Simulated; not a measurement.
An input:

```yaml
crystal:
  lattice:
    - [4.4691335775, -2.3015586197, 0.0]
    - [4.4691335775, 2.3015586197, 0.0]
    - [0.0, 0.0, 9.8759877929]
  atoms:
    - { symbol: I, position: [0.8427352896, 0.1572647104, 0.1220149726] }
    - { symbol: I, position: [0.6572647104, 0.3427352896, 0.6220149726] }
    - { symbol: I, position: [0.1572647104, 0.8427352896, 0.8779850274] }
    - { symbol: I, position: [0.3427352896, 0.6572647104, 0.3779850274] }
hamiltonian:
  xc: pbe
  pseudopotentials:
    kind: paw
    paw:
      I: "pseudopotentials/I.paw"
basis:
  ecutwfc: 420
  fft_grid_basis: typed
kpoints:
  mp_grid: { grid: [7, 7, 3], shift: [0, 0, 0] }
magnetization:
  spin_polarized: false
scf:
  occupations: { method: fermi_dirac, width: 0.05 }
```

Output

```
Engine: dft, x86_64-unknown-linux-gnu
Pseudopotentials: kind: paw
Pseudopotential: I, paw, valence charge 17, recommended cutoff 420 eV (normal) 
Functional definition: PBE
  parameter kappa = 0.804
  parameter beta = 0.06672455060314922
  exchange = pbe_x(kappa = kappa, mu = beta*pi^2/3)
  correlation = pbe_c(beta = beta)
Crystal: 4 atoms, lattice volume = 203.168 Å³
Basis set: ecut = 420 eV, 3981 PW (Γ)
Bands: 39, of which v1, the nominal top of the filled ones, is band 34 counted from 1 (33 counted from 0)
Symmetry: 8 space group operations
Space group: Cmce (ITA 64), of the structure as read, at distance tolerance 5.9e-5 Å
k-points: 32 of 147
Non-local potential: I, projectors of the file, l = 0: 2, l = 1: 2, l = 2: 2, l = 3: 2
PAW form: soft (Blöchl's): semilocal exchange-correlation on the pseudo side does not see the compensation charge
PAW one-centre angular grid: I, 590 points (default); XC on 64 Gauss nodes
Initial density: superposition of atomic densities (neutral atoms: chi_scale 0, normalization atom), corrected by the library's trained network
Initial wavefunctions: pseudopotential atomic-orbital guess
Functional: x = pbe(κ = 0.804, μ = 0.2195149727645171), c = pbe(β = 0.06672455060314922)
SCF iter   1: F=—  HF=-30051.631534 eV  |F-HF|=—  |Δ(HF+E_count)|=         —  Δρ=8.74e-4  dr2=1.25e-3  ethr=1.77e-3  ⟨swp⟩=9.2  Hψ=5853  notcnv=0
SCF iter   2: F=—  HF=-30051.632413 eV  |F-HF|=—  |Δ(HF+E_count)|=   8.79e-4  Δρ=4.84e-4  dr2=4.43e-4  ethr=1.84e-6  ⟨swp⟩=3.0  Hψ=2953  notcnv=0  defer=3
SCF iter   3: F=—  HF=-30051.632748 eV  |F-HF|=—  |Δ(HF+E_count)|=   3.35e-4  Δρ=2.41e-4  dr2=1.06e-4  ethr=6.52e-7  ⟨swp⟩=2.1  Hψ=1704  notcnv=0  defer=3
SCF iter   4: F=—  HF=-30051.632904 eV  |F-HF|=—  |Δ(HF+E_count)|=   1.56e-4  Δρ=1.14e-4  dr2=2.49e-5  ethr=1.56e-7  ⟨swp⟩=2.0  Hψ=1676  notcnv=0  defer=3
SCF iter   5: F=—  HF=-30051.632934 eV  |F-HF|=—  |Δ(HF+E_count)|=   3.01e-5  Δρ=3.46e-5  dr2=3.75e-6  ethr=3.67e-8  ⟨swp⟩=2.9  Hψ=2272  notcnv=0  defer=3
SCF iter   6: F=—  HF=-30051.632936 eV  |F-HF|=—  |Δ(HF+E_count)|=   1.97e-6  Δρ=1.60e-5  dr2=6.79e-7  ethr=5.51e-9  ⟨swp⟩=2.0  Hψ=1692  notcnv=0  defer=3
SCF iter   7: F=-30051.632936 eV  HF=-30051.632936 eV  |F-HF|=4.51e-8  |Δ(HF+E_count)|=   2.08e-7  Δρ=4.67e-6  dr2=6.90e-8  ethr=1.47e-10  ⟨swp⟩=1.5  Hψ=3976  notcnv=0
SCF 1 converged in 7 iterations: F = -30051.632936 eV  dr2 = 6.90e-8
SCF converged after 7 iterations
Free energy (F): -30051.632936 eV
Harris-Foulkes:  -30051.632936 eV  (|F-HF|=4.51e-8)
Internal energy: -30051.632929 eV  (E = F + TS)
E sigma→0 (E₀):  -30051.632932 eV
Entropy (-TS):   -0.000006 eV (-0.002 meV/atom)
Fermi energy:    3.551544 eV
--- Per-component energies (eV) ---
  E_band       = -1708.836627
  E_kinetic    = 752.027576
  E_local      = -9179.733568  (includes V_loc(G=0)·N_el)
  E_nonlocal   = -367.960853
  E_hartree    = 4626.420268
  E_xc         = -510.248670
  E_vxc        = -511.277138  (∫ρ·V_xc dr)
  E_paw        = -19258.429589  (= ΣΔE_a)
  E_vpaw       = -1654.725818  (= ΣTr[D̂ρ^β])
  E_aug_tail   = -0.000023  (compensation charges beyond the density's cutoff)
  E_ewald      = -6113.708071
  E_smearing   = -0.000006  (= −TS)
  E_closure    = -0.000000  (closes the sum)
  Σ components = -30051.632936   (vs F -30051.632936, Δ=0.00e0)
```

Run time: the run behind this (4 atoms in its input) took 13 s of wall time on one thread (processor not recorded). The program was a development build.
